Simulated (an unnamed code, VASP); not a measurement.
## One calculation of LiF, two programs

The input INCAR:

```
ALGO = Normal
EDIFF = 1E-6
EDIFFG = -0.04
ENCUT = 600
GGA = PE
IBRION = 2
ISIF = 3
ISMEAR = 0
LASPH = T
LCHARG = F
LREAL = F
LWAVE = F
NELM = 80
NSW = 90
PREC = Accurate
SIGMA = 0.1
```

File KPOINTS:

```
k-points
0
Gamma
  8 8 4
```

The input POSCAR:

```
LiF
1.0
    2.0240877500     -1.5062707300      0.0000000000
    2.0240877500      1.5062707300      0.0000000000
   -1.5071053100      0.0000000000      4.3302152900
Li F
2 2
Direct
    0.4901093500      0.8223851100      0.6464666700
    0.8223851100      0.4901093500      0.1464666700
    0.1776148900      0.5098906500      0.8535333300
    0.5098906500      0.1776148900      0.3535333300
```

Input for the unnamed code:

```yaml
crystal:
  lattice:
    - [2.02408775, -1.50627073, 0.0]
    - [2.02408775, 1.50627073, 0.0]
    - [-1.50710531, 0.0, 4.33021529]
  atoms:
    - { symbol: Li, position: [0.49010935, 0.82238511, 0.64646667] }
    - { symbol: Li, position: [0.82238511, 0.49010935, 0.14646667] }
    - { symbol: F, position: [0.17761489, 0.50989065, 0.85353333] }
    - { symbol: F, position: [0.50989065, 0.17761489, 0.35353333] }
basis:
  ecutwfc: 420
kpoints:
  mp_grid: { grid: [8, 8, 4] }
hamiltonian:
  xc: pbe
scf:
  occupations: { method: gaussian, width: 0.1 }
  lower_state_search: "off"
output:
  forces: true
  stress: true
  eigenvalues: true
relax:
  adjacent_minimum: "off"
  f_tol: 0.04
  max_steps: 70
  cell: { stress_tol: 0.4 }
```

Alike in both runs: task relaxation of cell and atoms; functional PBE; k mesh 8 × 8 × 4; occupations gaussian, width 0.1 eV; no spin polarisation.

|  | VASP | unnamed code |
| --- | --- | --- |
| version | VASP 6.6.1 | unnamed code |
| potentials or method | VASP PAW PBE potentials, release 64 (Li_sv, F) | scalar-relativistic, plane waves, PAW |
| plane-wave cutoff (eV) | 600 | 420 |
| valence electrons in the cell | 20 | 20 |

|  | VASP | unnamed code | unnamed code less VASP |
| --- | --- | --- | --- |
| gap on the k mesh at the Fermi level, each at its own relaxed structure (eV) | 8.99 | 8.82 | -0.163 |
| relaxed volume (Å³/atom) | 8.20 | 8.41 | +0.212 |
| relaxed cell length with the largest relative difference (Å) | 2.824 | 2.871 | +0.0470 |
| energy change over the relaxation (meV/atom) | -262 | -272 | -10.1 |

Caveats: the cutoff is under 1.25 times the usual one of these potentials, so pressure, stress and relaxed cells hold a basis-set (Pulay) error (VASP); the volume moved by over 15 % (VASP). A k mesh can miss the band edges. Expect the measured gap to be larger: semilocal functionals such as PBE lack the derivative discontinuity.

How long it took:

|  | unnamed code | VASP |
| --- | --- | --- |
| wall time | 45 s | not given |
| run on | 1 thread | 1 core |
| processor | Arm Neoverse V2 | Intel Xeon 6975P-C (Granite Rapids) |
| launch command | `dft run input.yaml --threads 1 --pin off --max-ram 2560MiB --backend cpu --events-out ev --progress --plain --runs-dir out` | `mpirun -np 1 vasp_std > vasp.out` |

Each run was timed once on a shared host, so it is rough. The unnamed code's time covers its whole relaxation, of 14 steps. The unnamed code was a development build. These times show the scale of the cost.
